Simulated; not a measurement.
**105Pd nuclear quadrupole resonance in PdS2**

Cell: a structure deposited in the COD, ions relaxed with PBE at fixed cell.

Space group Pbca (No. 61); a = 5.4600, b = 5.5410, c = 7.5310 Å.

| site | Wyckoff | site symmetry | x | y | z |
| --- | --- | --- | --- | --- | --- |
| Pd | 4a | -1 | 0.0000 | 0.0000 | 0.0000 |
| S | 8c | 1 | 0.1042 | 0.1100 | 0.4157 |

One atom of each set is listed.

All values are calculated (DFT, r2SCAN, plane waves and PAW, scalar-relativistic, 500 eV cutoff, Γ-centred 6×6×5 k-points, Fermi–Dirac smearing 0.05 eV), not measured.

105Pd: I = 5/2, Q = 660.0 mb (year-2017 value). Static lattice, zero field.

(1) The simulated lines lie at 19.9, 37.7 MHz. What are |C_Q|, η and |V_zz| at Pd?

Results:

(1) For I = 5/2 and η = 0 the lines are 3|C_Q|/20 and twice that; η pulls their ratio below 2. Here |C_Q| = 127 MHz, η = 0.22 and |V_zz| = 7.94 × 10²¹ V/m². The calculation gives V_zz negative; the lines don't show the sign. The site has 4 S at 2.32–2.33 Å; also 2 S at 3.24 Å.

Without spin–orbit coupling (the program notes it for Pd) the gradients can shift by some per cent, and by up to a factor of two, as the program warns. With a gap of 0.22 eV under a smearing of 0.05 eV the band edges are partly filled, so small gradients can hang on the smearing and the k-mesh. With these PAW files V_zz is typically within 2 to 3 % of all-electron values, but misses above 10 % occur on Pd.

The run took 2.1 min of wall time (2.1 min of CPU time) and 1.2 GiB at its peak, on 1 thread of Arm Neoverse V2 (aarch64; 32 cores open to the job, memory cap 2.5 GiB, no GPU), a shared host with a load of 0.7 a core.
